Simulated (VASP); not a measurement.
# BeTe in VASP: one cell, several levels of theory

What does VASP give for BeTe in the CsCl-type structure, strained and with displaced atoms, the cell held fixed? Runs: PBE, r2SCAN. The results are then set beside those of the unnamed code for the same cell. This is a trial cell built on a prototype, not taken from a measured structure, and it needn't be the compound's ground state.

The runs shown are made with VASP 6.6.1. PAW datasets, plane waves. The structure was generated, not taken from experiment, and needn't be the ground state; spin polarisation is off.

## Step 1: The system as given

It is triclinic, P1 (No. 1); conventional cell a = 3.370 Å, b = 3.426 Å, c = 3.430 Å, α = 88.9°, β = 87.4°, γ = 89.7°, 19.78 Å³ an atom. Be has 8 Te at 2.84–3.11 Å; Te has 8 Be at 2.84–3.11 Å.

The structure in full:

```
CELL_PARAMETERS angstrom
3.42600 -0.00920 0.03420
-0.00920 3.36940 -0.07690
0.03420 -0.07690 3.42890
ATOMIC_POSITIONS crystal
Be 0.98470 0.00980 0.99520
Te 0.49650 0.48750 0.50390
```

## Step 2: PBE at this geometry

Input file INCAR:

```
ENCUT = 520.000000
SIGMA = 0.020000
EDIFF = 1.00e-07
GGA = PE
PREC = Accurate
IBRION = -1
ISIF = 2
ISMEAR = -1
NBANDS = 11
NELM = 120
NSW = 0
LASPH = .TRUE.
LCHARG = .FALSE.
LWAVE = .FALSE.
LREAL = .FALSE.
```

Input file KPOINTS:

```
KPOINTS created by Atomic Simulation Environment
0
Gamma
6 6 6
0 0 0
```

Input file POSCAR:

```
Be Te
 1.0000000000000000
     3.4260000000000002   -0.0092000000000000    0.0342000000000000
    -0.0092000000000000    3.3694000000000002   -0.0769000000000000
     0.0342000000000000   -0.0769000000000000    3.4289000000000001
 Be  Te
   1   1
Cartesian
  3.4075278800000004 -0.0525700000000000  3.4453643999999999
  1.7137573799999999  1.5992647900000001  1.7073142600000000
```

Potentials: the recommended PBE PAW datasets, 8 valence electrons in the neutral cell.

Run with:

```
$ mpirun -np 1 vasp_std
```

Printed to the terminal (iteration lines stand in OSZICAR):

```text
POSCAR found type information on POSCAR BeTe
 POSCAR found :  2 types and       2 ions
 LDA part: xc-table for (Slater+PW92), standard interpolation
 POSCAR, INCAR and KPOINTS ok, starting setup
 FFT: planning ... GRIDC
 FFT: planning ... GRID_SOFT
 FFT: planning ... GRID
 WAVECAR not read
 entering main loop
```

OSZICAR:

```text
N       E                     dE             d eps       ncg     rms          rms(c)
DAV:   1     0.187572925830E+02    0.18757E+02   -0.33418E+03  2464   0.593E+02
DAV:   2    -0.444501859624E+01   -0.23202E+02   -0.22369E+02  3372   0.904E+01
DAV:   3    -0.540446399129E+01   -0.95945E+00   -0.95066E+00  3101   0.184E+01
DAV:   4    -0.541232756967E+01   -0.78636E-02   -0.78623E-02  3091   0.207E+00
DAV:   5    -0.541243408883E+01   -0.10652E-03   -0.10652E-03  2972   0.236E-01    0.766E+00
DAV:   6    -0.540883032893E+01    0.36038E-02   -0.69450E-03  2992   0.356E-01    0.472E+00
DAV:   7    -0.540830785415E+01    0.52247E-03   -0.65714E-03  2827   0.493E-01    0.263E-01
DAV:   8    -0.540820971647E+01    0.98138E-04   -0.63464E-04  2950   0.112E-01    0.120E-01
DAV:   9    -0.540820485370E+01    0.48628E-05   -0.33277E-05  2986   0.329E-02    0.215E-02
DAV:  10    -0.540820441870E+01    0.43499E-06   -0.11062E-06  2977   0.644E-03    0.346E-03
DAV:  11    -0.540820413009E+01    0.28862E-06   -0.13215E-07  2016   0.198E-03    0.163E-03
DAV:  12    -0.540820412078E+01    0.93079E-08   -0.23029E-08  1919   0.869E-04
   1 F= -.54082041E+01 E0= -.54073212E+01  d E =-.176584E-02
```

OUTCAR, selected sections:

```text
k-points           NKPTS =    112   k-points in BZ     NKDIM =    112   number of bands    NBANDS=     11

   NELECT =       8.0000    total number of electrons

   dimension x,y,z NGX =    28 NGY =   28 NGZ =   28
   dimension x,y,z NGXF=    56 NGYF=   56 NGZF=   56

  energy-cutoff  :      520.00
  volume of cell :       39.56
      direct lattice vectors                 reciprocal lattice vectors
     3.426000000 -0.009200000  0.034200000     0.291916445  0.000730988 -0.002895194
    -0.009200000  3.369400000 -0.076900000     0.000730988  0.296942566  0.006652245
     0.034200000 -0.076900000  3.428900000    -0.002895194  0.006652245  0.291816785

 k-points in reciprocal lattice and weights: KPOINTS created by Atomic Simulation Env
   0.00000000  0.00000000  0.00000000       0.005
   0.16666667  0.00000000 -0.00000000       0.009
   0.33333333  0.00000000 -0.00000000       0.009
   0.50000000  0.00000000 -0.00000000       0.005
  -0.00000000  0.16666667  0.00000000       0.009
   0.16666667  0.16666667  0.00000000       0.009
   0.33333333  0.16666667  0.00000000       0.009
   0.50000000  0.16666667 -0.00000000       0.009
[... 104 more k-points ...]

 E-fermi :   7.4611

 k-point     1 :       0.0000    0.0000    0.0000
  band No.  band energies     occupation
      1      -6.3336      2.00000
      2       5.9572      2.00000
      3       6.1405      2.00000
      4       6.5656      2.00000
      5       7.7471      0.00000
      6      11.4459      0.00000
      7      11.5977      0.00000
      8      14.8616      0.00000
      9      15.2582      0.00000
     10      15.6257      0.00000
     11      20.9784      0.00000

 k-point     2 :       0.1667    0.0000   -0.0000
  band No.  band energies     occupation
      1      -6.0641      2.00000
      2       3.7812      2.00000
      3       6.3270      2.00000
      4       6.8714      2.00000
      5       8.7348      0.00000
      6      11.8737      0.00000
      7      13.6160      0.00000
      8      14.0183      0.00000
      9      14.4164      0.00000
     10      14.5407      0.00000
     11      19.7667      0.00000

 k-point     3 :       0.3333    0.0000   -0.0000
  band No.  band energies     occupation
      1      -5.3755      2.00000
      2       1.1896      2.00000
      3       7.1999      2.00000
      4       7.7015      0.00001
      5       9.5534      0.00000
      6      12.0286      0.00000
      7      12.4019      0.00000
      8      12.8515      0.00000
      9      12.9516      0.00000
     10      16.9401      0.00000
     11      17.9932      0.00000

 k-point     4 :       0.5000    0.0000   -0.0000
  band No.  band energies     occupation
      1      -4.8885      2.00000
      2       0.0329      2.00000
      3       7.9412      0.00000
      4       8.3777      0.00000
      5      10.1619      0.00000
      6      10.8400      0.00000
      7      11.3253      0.00000
      8      11.9346      0.00000
      9      13.8669      0.00000
     10      15.2566      0.00000
     11      21.3445      0.00000

 k-point     5 :      -0.0000    0.1667    0.0000
  band No.  band energies     occupation
      1      -6.0454      2.00000
      2       4.0137      2.00000
      3       6.3412      2.00000
      4       6.5266      2.00000
      5       8.5956      0.00000
      6      11.7709      0.00000
      7      13.7547      0.00000
      8      14.1032      0.00000
      9      14.2950      0.00000
     10      14.8437      0.00000
     11      19.8635      0.00000

 k-point     6 :       0.1667    0.1667    0.0000
  band No.  band energies     occupation
      1      -5.7732      2.00000
      2       3.9574      2.00000
      3       4.4621      2.00000
      4       6.7574      2.00000
      5       9.7205      0.00000
      6      12.3601      0.00000
      7      13.4738      0.00000
      8      13.5266      0.00000
      9      14.7040      0.00000
     10      14.9798      0.00000
     11      18.3971      0.00000

 k-point     7 :       0.3333    0.1667    0.0000
  band No.  band energies     occupation
      1      -5.0821      2.00000
      2       1.4835      2.00000
      3       5.1204      2.00000
      4       7.5892      0.00330
      5      10.1060      0.00000
      6      10.6774      0.00000
      7      12.1399      0.00000
      8      13.7520      0.00000
      9      14.9479      0.00000
     10      17.6607      0.00000
     11      18.3809      0.00000

[... the tables of k-points 8 to 112 left out ...]

  Total       -0.5549310     -0.5212760     -0.5503830     -0.0542578     -0.2386286      0.1878138
  in kB      -22.4762117    -21.1130906    -22.2920051     -2.1975889     -9.6651060      7.6069680
  external PRESSURE =     -21.9604358 kB  Pullay stress =       0.0000000 kB

 POSITION                                       TOTAL-FORCE (eV/Angst)
 -----------------------------------------------------------------------------------
      3.40753     -0.05257      3.44536        -0.035746      0.089145     -0.020216
      1.71376      1.59926      1.70731         0.035746     -0.089145      0.020216
 -----------------------------------------------------------------------------------
    total drift:                               -0.000015     -0.000027      0.000000

  FREE ENERGIE OF THE ION-ELECTRON SYSTEM (eV)
  ---------------------------------------------------
  free  energy   TOTEN  =        -5.4082041208 eV

  energy  without entropy=       -5.4064382823  energy(sigma->0) =       -5.40732120
```

Hardware: 1 MPI rank of Intel Xeon Platinum 8488C, shared host.

At the PBE level the bands overlap by 2.54 eV among the points of the k mesh: a metal. The pressure is -2.20 GPa, and the largest force is 0.098 eV/Å, on atom 1 (Be).

## Step 3: r2SCAN

Edit INCAR of step 2 so:

```diff
@@ -3,3 +3,4 @@
 EDIFF = 1.00e-07
-GGA = PE
+ALGO = Normal
+METAGGA = R2SCAN
 PREC = Accurate
```

KPOINTS is that of step 2.

POSCAR is that of step 2.

Run with:

```
$ mpirun -np 1 vasp_std
```

Printed to the terminal (iteration lines stand in OSZICAR):

```text
POSCAR found type information on POSCAR BeTe
 POSCAR found :  2 types and       2 ions
 -----------------------------------------------------------------------------
|                                                                             |
|                                                                             |
|     You enforced a specific xc type in the INCAR file but a different       |
|     I HOPE YOU KNOW WHAT YOU ARE DOING!                                     |
|                                                                             |
 -----------------------------------------------------------------------------

 LDA part: xc-table for (None), standard interpolation
 POSCAR, INCAR and KPOINTS ok, starting setup
 FFT: planning ... GRIDC
 FFT: planning ... GRID_SOFT
 FFT: planning ... GRID
 WAVECAR not read
 entering main loop
```

OSZICAR:

```text
N       E                     dE             d eps       ncg     rms          rms(c)
DAV:   1    -0.390048865256E+01   -0.39005E+01   -0.34747E+03  2464   0.614E+02
DAV:   2    -0.282392300363E+02   -0.24339E+02   -0.23428E+02  3338   0.944E+01
DAV:   3    -0.292419499197E+02   -0.10027E+01   -0.99452E+00  3120   0.192E+01
DAV:   4    -0.292491293154E+02   -0.71794E-02   -0.71782E-02  3075   0.204E+00
DAV:   5    -0.292492135911E+02   -0.84276E-04   -0.84273E-04  3001   0.220E-01    0.658E+00
DAV:   6    -0.280600064202E+02    0.11892E+01   -0.12237E-01  2659   0.284E+00    0.456E+00
DAV:   7    -0.280720995074E+02   -0.12093E-01   -0.20735E-02  3022   0.115E+00    0.117E+00
DAV:   8    -0.280721853543E+02   -0.85847E-04   -0.89054E-04  2881   0.232E-01    0.130E-01
DAV:   9    -0.280722966073E+02   -0.11125E-03   -0.14971E-04  2962   0.897E-02    0.367E-02
DAV:  10    -0.280723062663E+02   -0.96590E-05   -0.15388E-05  2963   0.269E-02    0.160E-02
DAV:  11    -0.280723086531E+02   -0.23868E-05   -0.31512E-06  2936   0.121E-02    0.812E-03
DAV:  12    -0.280723085728E+02    0.80369E-07   -0.36631E-07  2955   0.428E-03
   1 F= -.28072309E+02 E0= -.28071386E+02  d E =-.184541E-02
```

OUTCAR, selected sections:

```text
k-points           NKPTS =    112   k-points in BZ     NKDIM =    112   number of bands    NBANDS=     11

   NELECT =       8.0000    total number of electrons

   dimension x,y,z NGX =    28 NGY =   28 NGZ =   28
   dimension x,y,z NGXF=    56 NGYF=   56 NGZF=   56

  energy-cutoff  :      520.00
  volume of cell :       39.56
      direct lattice vectors                 reciprocal lattice vectors
     3.426000000 -0.009200000  0.034200000     0.291916445  0.000730988 -0.002895194
    -0.009200000  3.369400000 -0.076900000     0.000730988  0.296942566  0.006652245
     0.034200000 -0.076900000  3.428900000    -0.002895194  0.006652245  0.291816785

 k-points in reciprocal lattice and weights: KPOINTS created by Atomic Simulation Env
   0.00000000  0.00000000  0.00000000       0.005
   0.16666667  0.00000000 -0.00000000       0.009
   0.33333333  0.00000000 -0.00000000       0.009
   0.50000000  0.00000000 -0.00000000       0.005
  -0.00000000  0.16666667  0.00000000       0.009
   0.16666667  0.16666667  0.00000000       0.009
   0.33333333  0.16666667  0.00000000       0.009
   0.50000000  0.16666667 -0.00000000       0.009
[... 104 more k-points ...]

 E-fermi :   7.4860

 k-point     1 :       0.0000    0.0000    0.0000
  band No.  band energies     occupation
      1      -7.0217      2.00000
      2       5.8149      2.00000
      3       6.0088      2.00000
      4       6.4769      2.00000
      5       8.0422      0.00000
      6      11.8094      0.00000
      7      11.9303      0.00000
      8      15.6156      0.00000
      9      16.0397      0.00000
     10      16.4368      0.00000
     11      21.6050      0.00000

 k-point     2 :       0.1667    0.0000   -0.0000
  band No.  band energies     occupation
      1      -6.7298      2.00000
      2       3.5609      2.00000
      3       6.2094      2.00000
      4       6.8012      2.00000
      5       9.0654      0.00000
      6      12.2311      0.00000
      7      14.0856      0.00000
      8      14.6483      0.00000
      9      15.0625      0.00000
     10      15.2429      0.00000
     11      20.6383      0.00000

 k-point     3 :       0.3333    0.0000   -0.0000
  band No.  band energies     occupation
      1      -5.9770      2.00000
      2       0.7952      2.00000
      3       7.1329      2.00000
      4       7.6779      0.00014
      5       9.9658      0.00000
      6      12.4292      0.00000
      7      12.8648      0.00000
      8      13.3025      0.00000
      9      13.4777      0.00000
     10      17.6523      0.00000
     11      18.7428      0.00000

 k-point     4 :       0.5000    0.0000   -0.0000
  band No.  band energies     occupation
      1      -5.4343      2.00000
      2      -0.4574      2.00000
      3       7.9047      0.00000
      4       8.3815      0.00000
      5      10.6585      0.00000
      6      11.1648      0.00000
      7      11.7145      0.00000
      8      12.3873      0.00000
      9      14.2860      0.00000
     10      15.9108      0.00000
     11      22.3379      0.00000

 k-point     5 :      -0.0000    0.1667    0.0000
  band No.  band energies     occupation
      1      -6.7099      2.00000
      2       3.8196      2.00000
      3       6.2219      2.00000
      4       6.4208      2.00000
      5       8.9056      0.00000
      6      12.1520      0.00000
      7      14.3027      0.00000
      8      14.6862      0.00000
      9      14.9215      0.00000
     10      15.5477      0.00000
     11      20.7561      0.00000

 k-point     6 :       0.1667    0.1667    0.0000
  band No.  band energies     occupation
      1      -6.4151      2.00000
      2       3.7717      2.00000
      3       4.2686      2.00000
      4       6.6669      2.00000
      5      10.0767      0.00000
      6      12.8146      0.00000
      7      13.9675      0.00000
      8      14.0953      0.00000
      9      15.2319      0.00000
     10      15.7104      0.00000
     11      19.0611      0.00000

 k-point     7 :       0.3333    0.1667    0.0000
  band No.  band energies     occupation
      1      -5.6597      2.00000
      2       1.1112      2.00000
      3       4.9988      2.00000
      4       7.5462      0.09401
      5      10.3801      0.00000
      6      11.0965      0.00000
      7      12.5765      0.00000
      8      14.3933      0.00000
      9      15.4951      0.00000
     10      18.4096      0.00000
     11      19.1421      0.00000

[... the tables of k-points 8 to 112 left out ...]

  Total       -0.2167184     -0.4903390     -0.4003035     -0.0590438     -0.2734330      0.1945743
  in kB       -8.7776820    -19.8600592    -16.2133773     -2.3914333    -11.0747793      7.8807865
  external PRESSURE =     -14.9503728 kB  Pullay stress =       0.0000000 kB

 POSITION                                       TOTAL-FORCE (eV/Angst)
 -----------------------------------------------------------------------------------
      3.40753     -0.05257      3.44536        -0.049218      0.113200     -0.033767
      1.71376      1.59926      1.70731         0.049218     -0.113200      0.033767
 -----------------------------------------------------------------------------------
    total drift:                               -0.000078      0.000034      0.000023

  FREE ENERGIE OF THE ION-ELECTRON SYSTEM (eV)
  ---------------------------------------------------
  free  energy   TOTEN  =       -28.0723085728 eV

  energy  without entropy=      -28.0704631625  energy(sigma->0) =      -28.07138587
```

Hardware: 1 MPI rank of Intel Xeon Platinum 8488C, shared host.

With r2SCAN the last filled band overlaps the next by 2.62 eV among the points of the k mesh, so there is no gap. Pressure: -1.50 GPa, and the largest force is 0.128 eV/Å, on atom 1 (Be).

## Step 4: Summary

```
 level  gap (eV)  pressure (GPa)  largest force (eV/Å)  unnamed: gap (eV)  unnamed: pressure (GPa)  unnamed: force (eV/Å)
   PBE    -2.54*           -2.20                 0.098             -2.53                   -2.19                 0.099
r2SCAN    -2.62*           -1.50                 0.128             -2.61                   -1.48                 0.127
```

A negative gap is an overlap of bands. A star marks a gap among the mesh's points alone.

No gap over 0.02 eV opens at any of these levels. Spin-orbit coupling is left out, though the cell holds Te (Z = 52); in an element this heavy it can shift bands and gaps by tenths of an eV. The pressure is highest with r2SCAN (-1.5 GPa) and lowest with PBE (-2.2 GPa), which orders the cells that they would relax to. Forces up to 0.13 eV/Å (r2SCAN) show atoms off their equilibrium places at that level; the least is 0.098 eV/Å (PBE). Datasets and cutoffs are each program's own. VASP's cell holds 8 valence electrons and the unnamed code's 18.

Wall-clock times with 2 atoms in the input: PBE single point, 27 s; r2SCAN single point, 1.7 min. They ran on one MPI rank of Intel Xeon Platinum 8488C. The times give a sense of scale, and aren't a controlled comparison. The machines were shared, so the times are rough.
